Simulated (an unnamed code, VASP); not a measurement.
# Zr36S (S/Zr(0001)) in two plane-wave programs

Wanted: the spread between two codes on one cell, functional and k mesh. Of the first pair: The structure shown is the start of the unnamed-code relaxation below; VASP solves that cell, so the two are compared at the walk's first step.

Method: plane waves, with VASP 6.6.1 beside it; PBE, in the unnamed code.

### Step 1. The structure

The cell holds 37 atoms: 36 Zr and 1 S. Its edges and angles: a = 9.690 Å, b = 9.690 Å, c = 27.885 Å, α = 90.0°, β = 90.0°, γ = 60.0°. Vacuum lies along c.

### Step 2. The unnamed code: relaxation, PBE

The unnamed code runs on its default PAW (the set named soft_2) files.

The two programs are compared at the cell with which this relaxation starts, whose forces are those of its first step.

Contents of input.yaml:

```yaml
crystal:
  lattice:
    - [9.69, 0.0, 0.0]
    - [4.845, 8.3917861626, 0.0]
    - [0.0, 0.0, 27.8845739641]
  atoms:
    - { symbol: Zr, position: [0.2222222222, 0.2222222222, 0.3227591001] }
    - { symbol: Zr, position: [0.0, 0.0, 0.4150214027] }
    - { symbol: Zr, position: [0.2222222222, 0.2222222222, 0.5108544607] }
    - { symbol: Zr, position: [0.0, 0.0, 0.5983456763] }
    - { symbol: Zr, position: [0.2222222222, 0.5555555556, 0.3227591001] }
    - { symbol: Zr, position: [0.0, 0.3333333333, 0.4150214027] }
    - { symbol: Zr, position: [0.2222222222, 0.5555555556, 0.5108544607] }
    - { symbol: Zr, position: [0.0, 0.3333333333, 0.5983456763] }
    - { symbol: Zr, position: [0.2222222222, 0.8888888889, 0.3227591001] }
    - { symbol: Zr, position: [0.0, 0.6666666667, 0.4150214027] }
    - { symbol: Zr, position: [0.2222222222, 0.8888888889, 0.5108544607] }
    - { symbol: Zr, position: [0.0, 0.6666666667, 0.5983456763] }
    - { symbol: Zr, position: [0.5555555556, 0.2222222222, 0.3227591001] }
    - { symbol: Zr, position: [0.3333333333, 0.0, 0.4150214027] }
    - { symbol: Zr, position: [0.5555555556, 0.2222222222, 0.5108544607] }
    - { symbol: Zr, position: [0.3333333333, 0.0, 0.5983456763] }
    - { symbol: Zr, position: [0.5555555556, 0.5555555556, 0.3227591001] }
    - { symbol: Zr, position: [0.3333333333, 0.3333333333, 0.4150214027] }
    - { symbol: Zr, position: [0.5555555556, 0.5555555556, 0.5108544607] }
    - { symbol: Zr, position: [0.3333333333, 0.3333333333, 0.5983456763] }
    - { symbol: Zr, position: [0.5555555556, 0.8888888889, 0.3227591001] }
    - { symbol: Zr, position: [0.3333333333, 0.6666666667, 0.4150214027] }
    - { symbol: Zr, position: [0.5555555556, 0.8888888889, 0.5108544607] }
    - { symbol: Zr, position: [0.3333333333, 0.6666666667, 0.5983456763] }
    - { symbol: Zr, position: [0.8888888889, 0.2222222222, 0.3227591001] }
    - { symbol: Zr, position: [0.6666666667, 0.0, 0.4150214027] }
    - { symbol: Zr, position: [0.8888888889, 0.2222222222, 0.5108544607] }
    - { symbol: Zr, position: [0.6666666667, 0.0, 0.5983456763] }
    - { symbol: Zr, position: [0.8888888889, 0.5555555556, 0.3227591001] }
    - { symbol: Zr, position: [0.6666666667, 0.3333333333, 0.4150214027] }
    - { symbol: Zr, position: [0.8888888889, 0.5555555556, 0.5108544607] }
    - { symbol: Zr, position: [0.6666666667, 0.3333333333, 0.5983456763] }
    - { symbol: Zr, position: [0.8888888889, 0.8888888889, 0.3227591001] }
    - { symbol: Zr, position: [0.6666666667, 0.6666666667, 0.4150214027] }
    - { symbol: Zr, position: [0.8888888889, 0.8888888889, 0.5108544607] }
    - { symbol: Zr, position: [0.6666666667, 0.6666666667, 0.5983456763] }
    - { symbol: S, position: [0.1111111111, 0.1111111111, 0.6772408999] }
kpoints:
  mp_grid: { grid: [4, 4, 1] }
hamiltonian:
  xc: pbe
scf:
  occupations: { method: fermi_dirac, width: 0.1 }
  convergence: { dr2_threshold: 1.0e-08 }
efield:
  axis: 3
  dipole_correction: true
  ramp_position: 0.97
  ramp_width: 0.06
relax:
  f_tol: 0.02
  max_steps: 60
  constraints:
    - { sites: [0, 1, 4, 5, 8, 9, 12, 13, 16, 17, 20, 21, 24, 25, 28, 29, 32, 33] }
output:
  write_potential: true
  write_density: true
  volumetric_format: npy
```

On the command line:

```sh
$ dft run input.yaml --threads 4 --pin off --max-ram 16384MiB --backend cpu --events-out ev --progress --plain --runs-dir out
```

Numbers of over 12 decimals in the logs are rounded to 6 here.

Output:

```text
Engine: dft, aarch64-unknown-linux-gnu
Pseudopotentials: kind: paw
Pseudopotential: Zr, paw, valence charge 12, recommended cutoff 420 eV (normal), Zr.paw
Pseudopotential: S, paw, valence charge 6, recommended cutoff 420 eV (normal), S.paw
Functional definition: PBE
  parameter kappa = 0.804
  parameter beta = 0.066725
  exchange = pbe_x(kappa = kappa, mu = beta*pi^2/3)
  correlation = pbe_c(beta = beta)
Crystal: 37 atoms, lattice volume = 2267.473 Å³
Basis set: ecut = 420 eV, 44385 PW (Γ), exchange–correlation on 144×144×384 points (8 copies of the dense FFT grid, shifted against one another)
Bands: 263, of which v1, the nominal top of the filled ones, is band 219 counted from 1 (218 counted from 0)
Symmetry: 6 space group operations
Space group: P3m1 (ITA 156), of the structure as read, at distance tolerance 1.3e-4 Å
k-points: 4 of 16 (time reversal used)
Non-local potential: Zr, projectors of the file, l = 0: 3, l = 1: 2, l = 2: 2, l = 3: 2
Non-local potential: S, projectors of the file, l = 0: 2, l = 1: 2, l = 2: 2
PAW form: soft (Blöchl's): semilocal exchange-correlation on the pseudo side does not see the compensation charge
PAW one-centre angular grid: Zr, 590 points (default); XC on 64 Gauss nodes
PAW one-centre angular grid: S, 110 points (default); XC on 64 Gauss nodes
Initial density: superposition of atomic densities (neutral atoms: chi_scale 0, normalization atom), corrected by the library's trained network
Initial wavefunctions: pseudopotential atomic-orbital guess
Functional: x = pbe(κ = 0.804, μ = 0.219515), c = pbe(β = 0.066725)
SCF iter   1: F=—  HF=-151507.079543 eV  |F-HF|=—  |Δ(HF+E_count)|=         —  Δρ=4.91e-3  dr2=7.14e0  ethr=1.77e-3  p=-0.210 e·Å  D=-1.68e-2 V/Å  ΔV_dip=0.47 eV  dr2_dipole=3.94e-1  V_vac-E_F(+/−)=4.57/4.10 eV  ⟨swp⟩=10.8  Hψ=5145  notcnv=0
efield: sawtooth ramp at fractional position 0.9700 (set: `efield.ramp_position`, or a place that a band, a saddle search or an elastic batch's reference lends), width 0.0600; the density the first Hamiltonian is built on has a dipole p = -0.210 e·Å; the dipole correction subtracts the counter field D = -1.68e-2 V/Å, which shifts the + side's vacuum level by +0.47 eV against the − side's; the planar-averaged density in the ramp window peaks in size at 2.7e-5 e/Å³
preconditioner: auto → LDOS  [metal: Δε(μ)=0.035 eV  Ē_g=2.425 eV  σ=0.100 eV  W_gap=0.09  n_scr=348 (ndim 8)  ℏωp=9.6 eV  f_vac=0.549  D(μ)=59.53/eV (n_scr^D=420)  β→1.0]
SCF iter   2: F=—  HF=-151506.901667 eV  |F-HF|=—  |Δ(HF+E_count)|=   1.78e-1  Δρ=1.32e-3  dr2=1.33e-1  ethr=1.63e-3  p=-0.205 e·Å  D=-1.64e-2 V/Å  ΔV_dip=0.46 eV  dr2_dipole=1.72e-4  V_vac-E_F(+/−)=4.60/4.15 eV  ⟨swp⟩=1.5  Hψ=1215  notcnv=0
SCF iter   3: F=—  HF=-151506.910385 eV  |F-HF|=—  |Δ(HF+E_count)|=   8.72e-3  Δρ=3.75e-4  dr2=8.95e-3  ethr=3.05e-5  p=-0.195 e·Å  D=-1.56e-2 V/Å  ΔV_dip=0.43 eV  dr2_dipole=8.82e-5  V_vac-E_F(+/−)=4.61/4.17 eV  ⟨swp⟩=4.5  Hψ=1480  notcnv=0
SCF iter   4: F=—  HF=-151506.911722 eV  |F-HF|=—  |Δ(HF+E_count)|=   1.34e-3  Δρ=1.33e-4  dr2=1.15e-3  ethr=2.04e-6  p=-0.194 e·Å  D=-1.55e-2 V/Å  ΔV_dip=0.43 eV  dr2_dipole=2.91e-5  V_vac-E_F(+/−)=4.60/4.17 eV  ⟨swp⟩=4.5  Hψ=1573  notcnv=0
SCF iter   5: F=—  HF=-151506.911951 eV  |F-HF|=—  |Δ(HF+E_count)|=   2.29e-4  Δρ=5.78e-5  dr2=1.60e-4  ethr=2.63e-7  p=-0.191 e·Å  D=-1.53e-2 V/Å  ΔV_dip=0.43 eV  dr2_dipole=7.82e-7  V_vac-E_F(+/−)=4.60/4.17 eV  ⟨swp⟩=4.8  Hψ=1584  notcnv=0
SCF iter   6: F=—  HF=-151506.912019 eV  |F-HF|=—  |Δ(HF+E_count)|=   6.82e-5  Δρ=1.75e-5  dr2=1.69e-5  ethr=3.64e-8  p=-0.190 e·Å  D=-1.52e-2 V/Å  ΔV_dip=0.42 eV  dr2_dipole=2.79e-7  V_vac-E_F(+/−)=4.60/4.17 eV  ⟨swp⟩=3.0  Hψ=1611  notcnv=0
SCF iter   7: F=—  HF=-151506.912250 eV  |F-HF|=—  |Δ(HF+E_count)|=   2.30e-4  Δρ=5.57e-6  dr2=2.36e-6  ethr=3.86e-9  p=-0.189 e·Å  D=-1.51e-2 V/Å  ΔV_dip=0.42 eV  dr2_dipole=3.78e-9  V_vac-E_F(+/−)=4.60/4.17 eV  ⟨swp⟩=4.5  Hψ=1866  notcnv=0
SCF iter   8: F=—  HF=-151506.912251 eV  |F-HF|=—  |Δ(HF+E_count)|=   1.44e-6  Δρ=1.89e-6  dr2=2.85e-7  ethr=5.38e-10  p=-0.189 e·Å  D=-1.51e-2 V/Å  ΔV_dip=0.42 eV  dr2_dipole=3.31e-9  V_vac-E_F(+/−)=4.60/4.17 eV  ⟨swp⟩=4.0  Hψ=1506  notcnv=0
SCF iter   9: F=—  HF=-151506.912252 eV  |F-HF|=—  |Δ(HF+E_count)|=   2.55e-7  Δρ=7.72e-7  dr2=3.43e-8  ethr=6.52e-11  p=-0.189 e·Å  D=-1.51e-2 V/Å  ΔV_dip=0.42 eV  dr2_dipole=1.10e-9  V_vac-E_F(+/−)=4.59/4.17 eV  ⟨swp⟩=4.0  Hψ=2079  notcnv=0
SCF iter  10: F=-151506.912252 eV  HF=-151506.912252 eV  |F-HF|=8.70e-9  |Δ(HF+E_count)|=   8.25e-8  Δρ=3.07e-7  dr2=6.65e-9  ethr=2.28e-12  p=-0.189 e·Å  D=-1.51e-2 V/Å  ΔV_dip=0.42 eV  dr2_dipole=2.42e-11  V_vac-E_F(+/−)=4.59/4.17 eV  ⟨swp⟩=15.8  Hψ=10906  notcnv=0
SCF 1 converged in 10 iterations: F = -151506.912252 eV  dr2 = 6.65e-9
[...]
k-point 2: bands = [... 215 lower, 2.5900, 2.6167, 2.6170, 2.6821, 2.7306, 2.7354, 2.7520, 2.7565, ... 40 higher]
  k-point 3: bands = [... 215 lower, 2.5312, 2.5485, 2.6001, 2.6538, 2.6793, 2.7115, 2.7322, 2.7451, ... 40 higher]
--- Relaxed structure (7 steps of the walk, 7 accepted, 0 SCFs on fresh bases) ---
  F+E_penalty+E_count = -151507.86709710 eV   max|allowed force component| = 3.198e-3 eV/Å
  atoms:
    - { symbol: Zr, position: [0.222222, 0.222222, 0.3227591001] }
    - { symbol: Zr, position: [1.1111101403313758e-11, 1.1111101403313757e-11, 0.4150214027] }
    - { symbol: Zr, position: [0.221442, 0.221442, 0.512310] }
    - { symbol: Zr, position: [-0.00469988, -0.00469988, 0.600414] }
    - { symbol: Zr, position: [0.222222, 0.555556, 0.3227591001] }
    - { symbol: Zr, position: [1.1111112030448567e-11, 0.333333, 0.4150214027] }
    - { symbol: Zr, position: [0.220137, 0.556598, 0.510505] }
    - { symbol: Zr, position: [-0.00469988, 0.342733, 0.600414] }
    - { symbol: Zr, position: [0.222222, 0.888889, 0.3227591001] }
    - { symbol: Zr, position: [-2.2222279572048365e-11, 0.666667, 0.4150214027] }
    - { symbol: Zr, position: [0.221442, 0.890450, 0.512310] }
    - { symbol: Zr, position: [-0.00104125, 0.667187, 0.597947] }
    - { symbol: Zr, position: [0.555556, 0.222222, 0.3227591001] }
    - { symbol: Zr, position: [0.333333, 1.1111101403313757e-11, 0.4150214027] }
    - { symbol: Zr, position: [0.556598, 0.220137, 0.510505] }
    - { symbol: Zr, position: [0.342733, -0.00469988, 0.600414] }
    - { symbol: Zr, position: [0.555556, 0.555556, 0.3227591001] }
    - { symbol: Zr, position: [0.333333, 0.333333, 0.4150214027] }
    - { symbol: Zr, position: [0.556598, 0.556598, 0.510505] }
    - { symbol: Zr, position: [0.336126, 0.336126, 0.598481] }
    - { symbol: Zr, position: [0.555556, 0.888889, 0.3227591001] }
    - { symbol: Zr, position: [0.333333, 0.666667, 0.4150214027] }
    - { symbol: Zr, position: [0.556772, 0.888281, 0.509402] }
    - { symbol: Zr, position: [0.336126, 0.661081, 0.598481] }
[...]
- { symbol: Zr, position: [0.888889, 0.555556, 0.3227591001] }
    - { symbol: Zr, position: [0.666667, 0.333333, 0.4150214027] }
    - { symbol: Zr, position: [0.888281, 0.556772, 0.509402] }
    - { symbol: Zr, position: [0.661081, 0.336126, 0.598481] }
    - { symbol: Zr, position: [0.888889, 0.888889, 0.3227591001] }
    - { symbol: Zr, position: [0.666667, 0.666667, 0.4150214027] }
    - { symbol: Zr, position: [0.888281, 0.888281, 0.509402] }
    - { symbol: Zr, position: [0.667187, 0.667187, 0.597947] }
    - { symbol: S, position: [0.111111, 0.111111, 0.659369] }
```

Run time: 15 min. Hardware: 4 threads of Arm Neoverse V1, shared host; peak memory 9.6 GiB.

The column dr2 measures how far the density is from self-consistency, as an energy; F and HF (Harris–Foulkes) agree once it is small.

### Step 3. VASP: single point, PBE, start cell, pair 1

The same cell, functional, mesh and smearing now go to VASP, with its own data sets.

Lines of VASP's logs that name or quote its potential files are left out.

Contents of INCAR:

```
SYSTEM = Zr36S
PREC = Accurate
ENCUT = 400
EDIFF = 1E-06
NELM = 120
ISMEAR = -1
SIGMA = 0.1
LREAL = Auto
ALGO = Normal
GGA = PE
NBANDS = 256
LASPH = .TRUE.
LORBIT = 11
LWAVE = .FALSE.
LCHARG = .FALSE.
ISIF = 2
LDIPOL = .TRUE.
IDIPOL = 3
DIPOL = 0.5 0.5 0.467
LVHAR = .TRUE.
GGA_COMPAT = .FALSE.
NELMDL = -8
KPAR = 4
```

Contents of POSCAR:

```
Zr36S
1.0
    9.6900000000      0.0000000000      0.0000000000
    4.8450000000      8.3917861626      0.0000000000
    0.0000000000      0.0000000000     27.8845739641
Zr S
36 1
Direct
    0.2222222056      0.2222222620      0.3227591001
    0.9999999823      0.0000000387      0.4150214027
    0.2222222056      0.2222222620      0.5108544609
    0.9999999823      0.0000000387      0.5983456667
    0.2222222056      0.5555555921      0.3227591001
    0.9999999823      0.3333333688      0.4150214027
    0.2222222056      0.5555555921      0.5108544609
    0.9999999823      0.3333333688      0.5983456667
    0.2222222056      0.8888889222      0.3227591001
    0.9999999855      0.6666667021      0.4150214027
    0.2222222056      0.8888889222      0.5108544609
    0.9999999855      0.6666667021      0.5983456667
    0.5555555357      0.2222222620      0.3227591001
    0.3333333124      0.0000000387      0.4150214027
    0.5555555357      0.2222222620      0.5108544609
    0.3333333124      0.0000000387      0.5983456667
    0.5555555357      0.5555555921      0.3227591001
    0.3333333156      0.3333333720      0.4150214027
    0.5555555357      0.5555555921      0.5108544609
    0.3333333156      0.3333333720      0.5983456667
    0.5555555389      0.8888889254      0.3227591001
    0.3333333156      0.6666667021      0.4150214027
    0.5555555389      0.8888889254      0.5108544609
    0.3333333156      0.6666667021      0.5983456667
    0.8888888658      0.2222222620      0.3227591001
    0.6666666457      0.0000000419      0.4150214027
    0.8888888658      0.2222222620      0.5108544609
    0.6666666457      0.0000000419      0.5983456667
    0.8888888690      0.5555555953      0.3227591001
    0.6666666457      0.3333333720      0.4150214027
    0.8888888690      0.5555555953      0.5108544609
    0.6666666457      0.3333333720      0.5983456667
    0.8888888690      0.8888889254      0.3227591001
    0.6666666457      0.6666667021      0.4150214027
    0.8888888690      0.8888889254      0.5108544609
    0.6666666457      0.6666667021      0.5983456667
    0.1111110923      0.1111111487      0.6772409012
```

Contents of KPOINTS:

```
Automatic mesh
0
Gamma
4 4 1
0 0 0
```

PAW data sets: Zr_sv and S (PBE family, release 64).

On the command line:

```sh
$ mpirun -np 4 vasp_std
```

Output:

```text
[banner, memory and clock lines left out]
running    4 mpi-ranks, on    1 nodes
[...]
LDA part: xc-table for (Slater+PW92), standard interpolation
 POSCAR, INCAR and KPOINTS ok, starting setup
[...]
entering main loop
       N       E                     dE             d eps       ncg     rms          rms(c)
DAV:   1     0.413323602120E+04    0.41332E+04   -0.20274E+05  2568   0.125E+03
DAV:   2     0.149145344049E+03   -0.39841E+04   -0.39043E+04  2336   0.417E+02
DAV:   3    -0.248100586033E+03   -0.39725E+03   -0.38685E+03  3240   0.879E+01
DAV:   4    -0.314062055523E+03   -0.65961E+02   -0.65111E+02  3752   0.342E+01
[...]
DAV:  40    -0.297667207223E+03   -0.58274E-05   -0.26356E-06  1376   0.183E-03    0.365E-03
DAV:  41    -0.297667209809E+03   -0.25856E-05   -0.22185E-06  1264   0.178E-03    0.561E-03
DAV:  42    -0.297667210721E+03   -0.91207E-06   -0.24126E-06  1360   0.248E-03
   1 F= -.29766721E+03 E0= -.29669487E+03  d E =-.194467E+01
```

Parts of OUTCAR (step 3):

```text
  Total      -15.2776445    -15.2776445    -16.7164248      0.0000000      0.0000000      0.0000000
  in kB      -10.7950531    -10.7950531    -11.8116830      0.0000000      0.0000000      0.0000000
  external PRESSURE =     -11.1339297 kB  Pullay stress =       0.0000000 kB

 POSITION                                       TOTAL-FORCE (eV/Angst)
 -----------------------------------------------------------------------------------
      3.23000      1.86484      9.00000         0.004341      0.002507      0.438613
      9.69000      0.00000     11.57270         0.010578      0.006107     -0.418380
      3.23000      1.86484     14.24496         0.032759      0.018913     -0.084798
      9.69000      0.00000     16.68461         0.119474      0.068978      1.242306
      4.84500      4.66210      9.00000        -0.013570      0.007834      0.454787
     11.30500      2.79726     11.57270        -0.000000     -0.012215     -0.418380
      4.84500      4.66210     14.24496        -0.048813      0.028182      0.031061
     11.30500      2.79726     16.68461         0.000000     -0.137957      1.242306
      6.46000      7.45937      9.00000        -0.000000     -0.005013      0.438613
     12.92000      5.59452     11.57270         0.022994     -0.013276     -0.474632
      6.46000      7.45937     14.24496        -0.000000     -0.037827     -0.084798
     12.92000      5.59452     16.68461        -0.025215      0.014558     -0.058302
      6.46000      1.86484      9.00000        -0.000000     -0.015669      0.454787
      3.23000      0.00000     11.57270        -0.010578      0.006107     -0.418380
[...]
-----------------------------------------------------------------------------------
    total drift:                               -0.000029     -0.020622      0.000317

  FREE ENERGIE OF THE ION-ELECTRON SYSTEM (eV)
  ---------------------------------------------------
  free  energy   TOTEN  =      -297.6672107212 eV

  energy  without entropy=     -295.7225374230  energy(sigma->0) =     -296.69487407

[... 3 further parts left out ...]
[key lines of the parts left out:]
E-fermi :   0.7508
```

### Step 4. Side by side

Known differences besides the potentials themselves: the cutoff is 420 eV in the unnamed code and 400 eV in VASP (PREC = Accurate, projectors in real space). Total energies have different zeros and are not compared.

Forces on 10 of the 37 atoms, those with the largest forces and the largest differences (eV/Å; atoms numbered as in POSCAR):

```
atom         unnamed x, y, z            VASP x, y, z
 Zr4     0.119, 0.069, 1.238     0.119, 0.069, 1.242
 Zr8    0.000, -0.137, 1.238    0.000, -0.138, 1.242
Zr10   0.023, -0.013, -0.473   0.023, -0.013, -0.475
Zr12   -0.025, 0.015, -0.063   -0.025, 0.015, -0.058
Zr16    -0.119, 0.069, 1.238    -0.119, 0.069, 1.242
Zr26    0.000, 0.027, -0.473    0.000, 0.027, -0.475
Zr28   0.000, -0.029, -0.063   0.000, -0.029, -0.058
Zr34  -0.023, -0.013, -0.473  -0.023, -0.013, -0.475
Zr36    0.025, 0.015, -0.063    0.025, 0.015, -0.058
 S37    0.000, 0.000, -2.965    0.000, 0.000, -2.964
```

The forces differ by 1.6 meV/Å r.m.s., which is 0.4 % of the r.m.s. force of 0.395 eV/Å (both taken over all components). Where the cell holds vacuum, a pressure given here is an average over it and none of the material.

### Step 5. The unnamed code: relaxation, PBE

This run makes the geometry at which the two programs are then compared.

The structure compared here is the end of the unnamed-code relaxation.

This is the run of step 2 again, met here at its other cell.

(Part 1 of 2 ends here.)

[Lines on the potential files, build, host, timing and source positions are cut from VASP's logs without a mark.]

[Logs are printed without paths, hosts, clocks, repeated set-up lines and the standing remarks that a program may print on its own settings, such as how far it seeks lower states.]

[Hosts, paths, dates, database ids (printed as entryN), source tags and the programs' standing remarks are cut or masked in the printed files.]

[VASP runs that did not converge can be left out without a line of their own.]
